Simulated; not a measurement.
Computed with DFT PBE, scalar-relativistic, plane waves, PAW, and for the lanthanide a 4f-in-core norm-conserving potential. All cells share a 660 eV cutoff and Γ-centred k meshes spaced at most about 0.3 Å⁻¹ (about 0.25 or finer for metals, 2π included). No spin polarisation.

Each guess is relaxed in cell and atoms at zero pressure, on a coarse mesh first where it starts far from rest and then on a converged one. The steps can't lower the symmetry of the start, but it can rise. Energies are static (0 K, no zero-point motion).

This guess for PrZn isn't its lowest structure:

```xyz
2
Lattice="0.0000 2.9089 2.9089 2.9089 0.0000 2.9089 2.9089 2.9089 0.0000" Properties=species:S:1:pos:R:3 pbc="T T T"
Pr    0.0000    0.0000    0.0000
Zn    4.3634    4.3634    4.3634
```

Task: What does it relax into?

Result: F-43m at 24.6 Å³/atom → F-43m (zinc blende type) at 37.7 Å³/atom. Conventional cell: a = 6.705 Å. Pr is surrounded by 4 Zn at 2.90 Å; around Zn lie 4 Pr at 2.90 Å.

Space group F-43m (No. 216). a = 6.705 Å, b = 6.705 Å, c = 6.705 Å, α = 90.00°, β = 90.00°, γ = 90.00°
```tsv
atom	site	symmetry	x	y	z
Pr	4c	-43m	0.2500	0.2500	0.2500
Zn	4a	-43m	0.0000	0.0000	0.0000
```

Task: How far does this end lie above the lowest form of PrZn relaxed in the same way, and what is that form?

Result: It lies 0.87 eV/atom above the lowest of the 4 forms computed, a structure that the Crystallography Open Database (COD) lists, of the caesium chloride type. Space group Pm-3m (No. 221), cubic, a = 3.705 Å. Pr has 8 Zn at 3.21 Å and 6 Pr at 3.71 Å; around Zn lie 8 Pr at 3.21 Å and 6 Zn at 3.71 Å. That form has 25.4 Å³/atom and no gap on its mesh, nor has the guess's end. Counting all near atoms (those within 1.25 times the shortest distance at each site; a plus sign parts nearer from farther groups), the guess's end has Pr 4, Zn 4 and the lowest form has Pr 8+6, Zn 8+6.

Some candidate types were left out of the draw beforehand, so a known form may be missing.

The lanthanide is trivalent by construction, without f bands, f moments or other valences.
